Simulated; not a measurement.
## Equation of state of zinc, bcc

Method: DFT, PBE, plane waves (420 eV) with PAW, scalar-relativistic.

The cell is scaled uniformly from the relaxed one, with fractional coordinates and shape fixed. Energies are extrapolated to zero smearing, pressures are those at the given smearing. Magnetic state: spin not included.

| V (Å³/atom) | E − E₀ (meV/atom) | P (GPa) |
| --- | --- | --- |
| 13.510 | 62.0 | 11.96 |
| 14.124 | 26.1 | 7.03 |
| 14.738 | 6.6 | 3.23 |
| 15.352 | 0.1 | 0.25 |
| 15.966 | 3.6 | -2.07 |
| 16.580 | 15.0 | -3.87 |
| 17.195 | 32.5 | -5.24 |

Problem. Fit a third-order Birch-Murnaghan equation.

Solution. V₀ = 15.42 Å³/atom, B₀ = 64 GPa, B₀′ = 5.2.

Timing: 7 timed runs behind this (PBE equation of state) took 1.8 to 2.7 s of wall time each (median 2.2 s), on one thread (processor not recorded). The program was a development build.
